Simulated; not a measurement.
Ta3Ge: rattling a relaxed structure

The structure comes from a generated guess, relaxed at this level; another structure or a mixture of phases may lie lower.

The calculation used DFT PBE, scalar-relativistic, plane waves, PAW. Plane waves to 420 eV, a k mesh through Γ of 8×8×8 on the computed 8-atom cell and Gaussian smearing (0.10 eV); no spin polarisation.

The cell below (8 atoms, space group Pm-3n (No. 223)) is relaxed within its symmetry.

```cif
data_structure
_symmetry_space_group_name_H-M 'P 1'
_symmetry_Int_Tables_number 1
_cell_length_a 5.1748
_cell_length_b 5.1748
_cell_length_c 5.1748
_cell_angle_alpha 90.000
_cell_angle_beta 90.000
_cell_angle_gamma 90.000
_cell_volume 138.57
loop_
_atom_site_label
_atom_site_type_symbol
_atom_site_fract_x
_atom_site_fract_y
_atom_site_fract_z
_atom_site_occupancy
Ta1 Ta 0.25000 0.00000 0.50000 1
Ta2 Ta 0.50000 0.75000 0.00000 1
Ta3 Ta 0.75000 0.00000 0.50000 1
Ta4 Ta 0.50000 0.25000 0.00000 1
Ta5 Ta 0.00000 0.50000 0.75000 1
Ta6 Ta 0.00000 0.50000 0.25000 1
Ge1 Ge 0.00000 0.00000 0.00000 1
Ge2 Ge 0.50000 0.50000 0.50000 1
```

For the test it was strained at random (σ = 1.5 % a component), the atoms were moved at random (σ = 0.05 Å), and all was relaxed again on a coarse 4×4×4 mesh (in the run’s order of axes) with 0.20 eV smearing, with no symmetry imposed.

Spin–orbit coupling, which can matter for Ta, is left out.

**Question.** What happens?

**Answer.** It returns, within 1 meV/atom of the unmoved cell on that mesh and with the same symmetry when read at 0.1 Å. So it is stable against the distortions that fit this cell and that this random move excites. Modes that don't fit the cell aren't tested. Another cell of Ta3Ge relaxed alike, in P4/mmm, lies 23 meV/atom lower, so this cell isn't the stable form at this level.

Wall times, where recorded: PBE single point (8 atoms), 4.6 s; PBE cell relaxation (3 runs, 4 to 8 atoms), 81 s to 2.8 min each. They ran on one thread of Arm Neoverse V2. Launch command: `dft run input.yaml --threads 1 --pin off --max-ram 2560MiB --backend cpu --events-out ev --progress --plain --runs-dir out`. Each time covers all that its run computed. The hosts were shared with other jobs. The program was a development build.
